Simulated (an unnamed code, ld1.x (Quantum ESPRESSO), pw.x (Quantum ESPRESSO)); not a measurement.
## Ta (Z = 73): does the PAW potential hold in the solid?

```json
{"Element": "tantalum", "Generator": "ld1.x (Quantum ESPRESSO) 7.5", "Type": "PAW", "Functional": "PBEsol", "Relativity": "scalar-relativistic", "Frozen core": "[Kr] 4d10 4f14", "Valence charge": "13", "Reference configuration": "5s2 5p6 5d3 6s2 6p0", "Partial waves": "5s (bound): rcut 1.60, rcutus 2.00 bohr; 6s (bound): rcut 1.60, rcutus 2.00 bohr; 5p (bound): rcut 1.90, rcutus 2.50 bohr; 6p (bound, empty): rcut 1.90, rcutus 2.50 bohr; 5d (bound): rcut 2.75, rcutus 3.10 bohr; 5d channel at 1.1 Ry: rcut 2.75, rcutus 3.10 bohr", "Local potential": "all-electron potential smoothed inside 2.65 bohr (lloc = -1)", "Core correction": "Bessel-smoothed model core inside 1.00 bohr", "Augmentation charge": "BESSEL, radius 1.75 bohr"}
```

Crystal test: sc Ta in pw.x 7.5, no spin, 12³ k-points, Fermi–Dirac smearing 0.01 Ry, cutoffs 40/320 Ry. The reference is all-electron LAPW (unnamed code) with the same functional, mesh and smearing; V0 and B0 come from Birch–Murnaghan fits to the pressures at five volumes. Errors are pseudo minus all-electron; Δ is the rms difference of the E(V) curves that follow from these fits, minima aligned, over ±6 % about the mean V0. Mesh and smearing are coarse, so the numbers serve the comparison and aren't converged zero-temperature values; the lattice is a test structure that the element need not adopt.

```tsv
V (Å³/atom)	P all-electron (GPa)	P pseudo (GPa)
18.657	10.78	18.82
19.148	5.93	12.95
19.639	1.64	7.79
20.130	-2.16	3.26
20.621	-5.52	-0.71
```

All-electron: a0 = 2.707 Å (V0 = 19.84 Å³/atom), B0 = 154.9 GPa.

Pseudopotential: mean pressure error (GPa): +6.29; a0 (Å): 2.738; a0 error (%): +1.14; B0 error (%): +3.0; Δ (meV/atom): 23.9. The largest radius (3.10 bohr) exceeds half the bond length (2.55 bohr), so the spheres overlap, which is one possible source of error among others. This is a poor potential for the solid. Atomic configuration tests: 4 of 7 tests not solved or not reliable.

Problem. At the middle volume, how do free energy and pressure move when the wave cutoff is lowered (ecutrho held at 320 Ry)?

Solution.

| cutoff (Ry) | shift of F (meV/atom) | shift of P (GPa) |
| --- | --- | --- |
| 18 | +831.0 | -25.98 |
| 24 | +64.0 | -1.95 |
| 32 | +11.2 | -0.29 |

The run at the middle volume (84 k-points, 8 iterations) took about 13 s on one core of a shared host (Neoverse-V1, 32 threads, 247 GiB, load 18).
